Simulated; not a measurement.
Theory: DFT PBE, scalar-relativistic, plane waves, PAW. Settings: cutoff 420 eV, Γ-centred meshes spaced at most about 0.3 Å⁻¹, and about 0.25 Å⁻¹ or finer for metals (2π included), Gaussian smearing. No spin polarisation.

All energies are static (0 K, no zero-point motion).

Question: Order these relaxed structures of Li₃ZrN₂ by energy, lowest first, with the energy over the lowest of them.
A.

Space group P-3m1 (No. 164). a = 3.309 Å, b = 3.309 Å, c = 5.738 Å, α = 90.00°, β = 90.00°, γ = 120.00°
```csv
atom,site,symmetry,x,y,z
Li,1b,-3m.,0.0000,0.0000,0.5000
Li,2d,3m.,0.3333,0.6667,0.6647
Zr,1a,-3m.,0.0000,0.0000,0.0000
N,2d,3m.,0.6667,0.3333,0.7500
```

B.

Space group P4mm (No. 99). a = 3.182 Å, b = 3.182 Å, c = 8.647 Å, α = 90.00°, β = 90.00°, γ = 90.00°
| atom | site | symmetry | x | y | z |
| --- | --- | --- | --- | --- | --- |
| Li | 1a | 4mm | 0.0000 | 0.0000 | 0.8859 |
| Li | 1a | 4mm | 0.0000 | 0.0000 | 0.3742 |
| Li | 1b | 4mm | 0.5000 | 0.5000 | 0.5926 |
| Zr | 1b | 4mm | 0.5000 | 0.5000 | 0.1574 |
| N | 1a | 4mm | 0.0000 | 0.0000 | 0.1112 |
| N | 1b | 4mm | 0.5000 | 0.5000 | 0.3787 |

Answer: B (0 meV/atom), A (37 meV/atom). Counting N atoms around Li and Zr (those within 1.25 times the shortest such distance or 1.15 times the sum of covalent radii; a plus sign parts nearer from farther groups; the shortest distance is added where it is long for a bond; a slash parts the counts of unlike sites): B has Li 1/5, Zr 1+4; A has Li 3+1/6 from 2.4 Å, Zr 6. Both come from invented guesses.

A magnetic state wasn't ruled out in cells without spin, among them P4mm, P-3m1. Cells relaxed within their symmetry can be saddle points. Some types were kept out of the candidates beforehand, so the set may lack a known form.
